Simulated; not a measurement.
input.yaml

```yaml
crystal:
  lattice:
    - [0.0, 1.7638406763, 1.7638406763]
    - [1.7638406763, 0.0, 1.7638406763]
    - [1.7638406763, 1.7638406763, 0.0]
  atoms:
    - { symbol: Mn, position: [0.0, 0.0, 0.0] }
hamiltonian:
  xc: rpbe
  pseudopotentials:
    kind: paw
    paw:
      Mn: "pseudopotentials/Mn.paw"
basis:
  ecutwfc: 420
  fft_grid_basis: typed
kpoints:
  mp_grid: { grid: [17, 17, 17], shift: [0, 0, 0] }
magnetization:
  spin_polarized: false
scf:
  occupations: { method: fermi_dirac, width: 0.1 }
  lower_state_search: "off"
output:
  stress: true
  write_density: true
  write_potential: true
  elf: true
  volumetric_format: npy
```

Output

```
Engine: dft, x86_64-unknown-linux-gnu
Pseudopotentials: kind: paw
Pseudopotential: Mn, paw, valence charge 15, recommended cutoff 420 eV (normal) 
Functional definition: RPBE
  parameter kappa = 0.804
  parameter beta = 0.06672455060314922
  exchange = rpbe_x(kappa = kappa, mu = beta*pi^2/3)
  correlation = pbe_c(beta = beta)
Crystal: 1 atoms, lattice volume = 10.975 Å³
Basis set: ecut = 420 eV, 181 PW (Γ)
Bands: 12, of which v1, the nominal top of the filled ones, is band 8 counted from 1 (7 counted from 0)
Symmetry: 48 space group operations
Space group: Fm-3m (ITA 225), of the structure as read, at distance tolerance 2.2e-5 Å
k-points: 165 of 4913
Non-local potential: Mn, projectors of the file, l = 0: 3, l = 1: 2, l = 2: 3, l = 3: 1
PAW form: soft (Blöchl's): semilocal exchange-correlation on the pseudo side does not see the compensation charge
PAW frozen core: Mn, regenerated for the run's functional, and the local potential with it (the file was generated under x = pbe(κ = 0.804, μ = 0.2195149727645171), c = pbe(β = 0.06672455060314922))
PAW one-centre angular grid: Mn, 590 points (default); XC on 64 Gauss nodes
Initial density: superposition of atomic densities (neutral atoms: chi_scale 0, normalization atom), corrected by the library's trained network
Initial wavefunctions: pseudopotential atomic-orbital guess
Functional: x = rpbe, c = pbe(β = 0.06672455060314922)
SCF iter   1: F=—  HF=-3903.375852 eV  |F-HF|=—  |Δ(HF+E_count)|=         —  Δρ=7.72e-3  dr2=1.40e-3  ethr=1.77e-3  ⟨swp⟩=4.2  Hψ=9480  notcnv=0
SCF iter   2: F=—  HF=-3903.376037 eV  |F-HF|=—  |Δ(HF+E_count)|=   1.84e-4  Δρ=4.08e-3  dr2=3.49e-4  ethr=9.31e-6  ⟨swp⟩=1.1  Hψ=3410  notcnv=0
SCF iter   3: F=—  HF=-3903.376201 eV  |F-HF|=—  |Δ(HF+E_count)|=   1.65e-4  Δρ=2.87e-3  dr2=5.17e-4  ethr=2.33e-6  ⟨swp⟩=2.0  Hψ=3163  notcnv=0
SCF iter   4: F=—  HF=-3903.376090 eV  |F-HF|=—  |Δ(HF+E_count)|=   1.12e-4  Δρ=6.44e-5  dr2=2.19e-7  ethr=2.33e-6  ⟨swp⟩=2.6  Hψ=2933  notcnv=0
SCF iter   5: F=—  HF=-3903.376089 eV  |F-HF|=—  |Δ(HF+E_count)|=   4.64e-7  Δρ=2.28e-5  dr2=3.80e-8  ethr=1.46e-9  ⟨swp⟩=2.0  Hψ=2741  notcnv=0
SCF iter   6: F=-3903.376089 eV  HF=-3903.376089 eV  |F-HF|=3.96e-11  |Δ(HF+E_count)|=   4.50e-9  Δρ=1.36e-6  dr2=8.83e-11  ethr=2.53e-10  ⟨swp⟩=5.1  Hψ=9857  notcnv=0
SCF 1 converged in 6 iterations: F = -3903.376089 eV  dr2 = 8.83e-11
SCF converged after 6 iterations
Free energy (F): -3903.376089 eV
Harris-Foulkes:  -3903.376089 eV  (|F-HF|=3.96e-11)
Internal energy: -3903.325790 eV  (E = F + TS)
E sigma→0 (E₀):  -3903.350940 eV
Entropy (-TS):   -0.050299 eV (-50.299 meV/atom)
Fermi energy:    19.942837 eV
--- Per-component energies (eV) ---
  E_band       = -163.527791
  E_kinetic    = 307.601772
  E_local      = -1582.463986  (includes V_loc(G=0)·N_el)
  E_nonlocal   = 235.429069
  E_hartree    = 658.024430
  E_xc         = -115.658597
  E_vxc        = -148.037568  (∫ρ·V_xc dr)
  E_paw        = -1300.776642  (= ΣΔE_a)
  E_vpaw       = -292.106388  (= ΣTr[D̂ρ^β])
  E_aug_tail   = -0.000009  (compensation charges beyond the density's cutoff)
  E_ewald      = -2105.432140
  E_core_change = -0.049688  (= ΣΔE_core)
  E_smearing   = -0.050299  (= −TS)
  E_closure    = 0.000000  (closes the sum)
  Σ components = -3903.376089   (vs F -3903.376089, Δ=0.00e0)
--- Stress (GPa, compression-positive) ---
        0.125588       0.000000       0.000000
        0.000000       0.125588      -0.000000
        0.000000       0.000000       0.125588
  P = ⅓ Tr σ = 0.1256 GPa (1.256 kbar)
--- Band table (eV; the first three rows and the last of 165) ---
  k-point 0: bands = ["-59.5024", "-27.7482", "-27.7482", "-27.7482", "11.6611", "18.8296", "18.8296", "18.8296", "20.4867", "20.4867", "41.1007", "46.7123"]
  k-point 1: bands = ["-59.4977", "-27.7728", "-27.7513", "-27.7513", "11.8053", "18.7682", "18.8747", "18.8747", "20.4630", "20.4630", "41.0748", "45.3072"]
  k-point 2: bands = ["-59.4841", "-27.8432", "-27.7605", "-27.7605", "12.2266", "18.6047", "18.9893", "18.9893", "20.4145", "20.4145", "40.6444", "43.3012"]
  k-point 164: bands = ["-59.3147", "-28.2315", "-28.1872", "-28.0041", "16.5260", "17.6028", "17.9548", "20.3074", "21.8758", "28.7152", "30.0829", "32.0574"]
```

Launched by

```sh
dft run input.yaml --threads 2 --pin off --max-ram 5120MiB --backend cpu --events-out ev --progress --plain --runs-dir out
```

On 2 threads of Intel(R) Xeon(R) Platinum 8259CL CPU @ 2.50GHz (Skylake/Cascade Lake) (shared host) this took about 1.8 s of wall time and 2.8 s of CPU time.
